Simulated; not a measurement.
# Competing defect configurations in corundum Al2O3, charge +1

Calculated with an electronic-structure code (density functional theory, PAW, plane waves); no spin–orbit coupling unless a column names it. Supercell Al48O72H, charge +1, a = 9.548 Å, b = 9.548 Å, c = 13.014 Å, α = 90.00°, β = 90.00°, γ = 120.00°, the single k point (¼, ¼, ¼) without its symmetry partners. All starts hold the same atoms, so total energies compare directly. Each was relaxed with PBEsol in a fixed cell; other functionals are single points on PBEsol atoms.

Starts (places in fractions of the cell):
- start 1: H started midway between two neighbours at (0.493, 0.583, 0.616)
- start 2: H started at a second open point at (0.502, 0.478, 0.507)

Question: Which start is likely to end lowest, and by about how much?

Answer: All starts ended in one structure, by their energies and neighbours.

| start | PBEsol energy above the lowest (eV) | HSE06 energy above the lowest (eV) | moment (μB; PBEsol, HSE06) | nearest atoms at the end (Å) |
| --- | --- | --- | --- | --- |
| start 1 | 0.00 | 0.00 | 0 (no spin) | O 1.02, O 1.67, Al 2.02, Al 2.12 |
| start 2 | 0.00 | 0.00 | 0 (no spin) | O 1.02, O 1.67, Al 2.02, Al 2.12 |

In start 1 an atom moved over 1.2 Å, so the end is another structure than the start's name says.

Nearest atoms count from the first placed atom, else from the first vacant site. Each end is a point of small forces, not tested as a minimum, and a lower structure may exist that no start reached.

Wall-clock times with 121 atoms in the input: PBEsol relaxation (2 runs), 21 to 58 s each; HSE06 single point (2 runs), 34 to 85 s each. They ran on one NVIDIA GB300 or H100 GPU, with 2 to 8 threads of AMD EPYC 7R13 or Arm Neoverse V2. The times give a sense of scale, and aren't a controlled comparison. The hosts were shared, and the program was a development build.
